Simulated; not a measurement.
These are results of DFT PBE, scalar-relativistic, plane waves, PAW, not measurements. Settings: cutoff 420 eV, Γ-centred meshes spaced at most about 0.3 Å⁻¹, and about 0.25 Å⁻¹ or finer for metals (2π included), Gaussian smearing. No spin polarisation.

Temperature and zero-point effects are left out.

Compare these two cells of Ir3Ru2, each relaxed at this level.

A.

```yaml
crystal:
  lattice:
    - [2.73890, 0.00000, 0.00000]
    - [-1.36945, 2.37196, 0.00000]
    - [0.00000, 0.00000, 21.89173]
  atoms:
    - { symbol: Ru, position: [0.00000, 0.00000, 0.50000] }
    - { symbol: Ru, position: [0.33333, 0.66667, 0.00000] }
    - { symbol: Ru, position: [0.33333, 0.66667, 0.19917] }
    - { symbol: Ru, position: [0.33333, 0.66667, 0.80083] }
    - { symbol: Ir, position: [0.00000, 0.00000, 0.09946] }
    - { symbol: Ir, position: [0.00000, 0.00000, 0.29778] }
    - { symbol: Ir, position: [0.00000, 0.00000, 0.70222] }
    - { symbol: Ir, position: [0.00000, 0.00000, 0.90054] }
    - { symbol: Ir, position: [0.33333, 0.66667, 0.40133] }
    - { symbol: Ir, position: [0.33333, 0.66667, 0.59867] }
```

B.

```yaml
crystal:
  lattice:
    - [2.73984, 0.00000, 0.00000]
    - [-1.36992, 2.37277, 0.00000]
    - [0.00000, 0.00000, 21.87562]
  atoms:
    - { symbol: Ru, position: [0.66667, 0.33333, 0.09979] }
    - { symbol: Ru, position: [0.66667, 0.33333, 0.29868] }
    - { symbol: Ru, position: [0.66667, 0.33333, 0.70132] }
    - { symbol: Ru, position: [0.66667, 0.33333, 0.90021] }
    - { symbol: Ir, position: [0.33333, 0.66667, 0.00000] }
    - { symbol: Ir, position: [0.33333, 0.66667, 0.19919] }
    - { symbol: Ir, position: [0.33333, 0.66667, 0.39716] }
    - { symbol: Ir, position: [0.33333, 0.66667, 0.60284] }
    - { symbol: Ir, position: [0.33333, 0.66667, 0.80081] }
    - { symbol: Ir, position: [0.66667, 0.33333, 0.50000] }
```

Question: Which placement of the atoms is lower in energy, and by how much?

Answer: They are level within the accuracy (4 meV/atom apart, with A the lower in these runs). The two share one framework of sites and differ in which element sits where. A has Ru and Ir ordered on hcp sites, space group P-6m2 (No. 187), 14.2 Å³/atom and no gap on its mesh; B has Ru and Ir ordered on hcp sites, space group P-6m2 (No. 187), 14.2 Å³/atom and no gap. Counting all near atoms (those within 1.25 times the shortest distance at each site), A and B both have Ru 12, Ir 12. In A, Ru on a site of symmetry -6m2 is surrounded by 6 Ir at 2.68 Å and 6 Ru at 2.74 Å; Ru on a second site of symmetry -6m2 is surrounded by 6 Ir at 2.69 Å and 6 Ru at 2.74 Å; around Ir on its first site lie 6 Ru at 2.69–2.70 Å and 6 Ir at 2.74 Å; 3 more sites not described. In B, Ru on its first site has 6 Ir at 2.69–2.70 Å and 6 Ru at 2.74 Å; Ru on its second site has 6 Ir at 2.67–2.69 Å and 6 Ru at 2.74 Å; around Ir on a site of symmetry -6m2 lie 6 Ru at 2.70 Å and 6 Ir at 2.74 Å; 3 more sites not described. Both come from invented guesses. Shaken at random and relaxed again, A came back. Shaken at random and relaxed again, B came back.

The k mesh leaves some 4 meV/atom of noise in the energy of each metallic cell. These runs have no spin–orbit coupling, which can matter for Ir.
